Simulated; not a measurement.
**Course of a relaxation: In2Se3**

The cell of In2Se3 is invented: random cell by space group and Wyckoff sites (Cmmm, No. 65). Its size is a rough estimate.

```yaml
crystal:
  lattice:
    - [2.30988, -4.06764, 0.00000]
    - [2.30988, 4.06764, 0.00000]
    - [0.00000, 0.00000, 7.23813]
  atoms:
    - { symbol: In, position: [0.00000, 0.00000, 0.00000] }
    - { symbol: In, position: [0.00000, 0.00000, 0.50000] }
    - { symbol: Se, position: [0.50000, 0.50000, 0.50000] }
    - { symbol: Se, position: [0.25411, 0.74589, 0.50000] }
    - { symbol: Se, position: [0.74589, 0.25411, 0.50000] }
```

Computed with DFT PBE, scalar-relativistic, plane waves, PAW. Cutoff 420 eV, Gaussian smearing, Γ-centred meshes. Cell and atoms relax first on a coarse mesh and then on a finer one. In between, the cell is made exact in the group found at 0.06 Å. In metals the finer mesh still leaves noise of several meV/atom or more. The steps can't lower the symmetry of their start. No spin polarisation.

Steps on the 4×4×4 mesh (5 atoms, 15 steps). The free energy counts from the last step; the plane-wave basis is renewed at times, which shifts energy and pressure.

```
step  ΔF (meV/atom)  V (Å³/atom)  P (GPa)  largest force component (eV/Å)
   1         3041.0        27.20    57.70                           0.867
   2         2030.5        29.12    40.30                           0.140
   3         1266.4        31.33    26.38                           0.191
   4          739.3        33.43    16.61                           0.043
   5          403.5        35.60     9.39                           0.034
   6          210.2        37.48     3.77                           0.021
   7          121.3        38.16    -0.79                           0.004
   8           98.6        36.52    -1.19                           0.024
   9           90.4        34.30    -0.06                           0.003
  10           89.8        34.64     0.03                           0.016
  11           25.6        34.64     2.63                           0.016
  12            5.6        35.70     1.04                           0.022
  13            0.5        36.71    -0.14                           0.068
  14            0.2        36.59     0.00                           0.033
  15            0.0        36.59    -0.01                           0.033
```

The relaxed structure, after a last relaxation on the converged mesh:

```cif
data_structure
_symmetry_space_group_name_H-M 'Cmmm'
_symmetry_Int_Tables_number 65
_cell_length_a 5.5426
_cell_length_b 10.9919
_cell_length_c 6.0180
_cell_angle_alpha 90.000
_cell_angle_beta 90.000
_cell_angle_gamma 90.000
_cell_volume 366.64
loop_
_atom_site_label
_atom_site_type_symbol
_atom_site_symmetry_multiplicity
_atom_site_Wyckoff_symbol
_atom_site_fract_x
_atom_site_fract_y
_atom_site_fract_z
_atom_site_occupancy
In1 In 2 a 0.00000 0.00000 0.00000 1
In2 In 2 d 0.00000 0.00000 0.50000 1
Se1 Se 2 c 0.50000 0.00000 0.50000 1
Se2 Se 4 j 0.00000 0.74958 0.50000 1
```

The symmetry stays Cmmm (No. 65). The volume per atom grows by 34.8 %, from 27.2 to 36.7 Å³. The shortest distance goes from 2.00 Å (Se–Se) to 2.74 Å (Se–Se). The energy falls by about 3.0 eV/atom (the start's value is from the coarse mesh). In on its first site is surrounded by 2 In at 3.01 Å; In on its second site is surrounded by 4 Se at 2.75–2.77 Å and 2 In at 3.01 Å; Se on a site of symmetry mmm is surrounded by 2 Se at 2.74 Å and 2 In at 2.77 Å; 1 more site not described.

```
Volume per atom                          : 36.66 Å³
Density                                  : 4.23 g/cm³
Formation energy                         : +0.08 eV/atom
Gap on the 8×8×6 mesh of the 5-atom cell : 0 eV (a metal)
```

The zero of energy is the elements' standard structures at the same level; no fitted shifts are applied.

The last run used Gaussian smearing of 0.10 eV. The cell is a metal run without spin; a magnetic state may lie lower. The reference form of Se is held partly by dispersion forces, which this level lacks. A structure relaxed within its symmetry needn't be a true minimum. In all, the 3 runs took 4.6 min on 1 thread of Intel(R) Xeon(R) Platinum 8223CL CPU @ 3.00GHz (Skylake/Cascade Lake) (shared host).
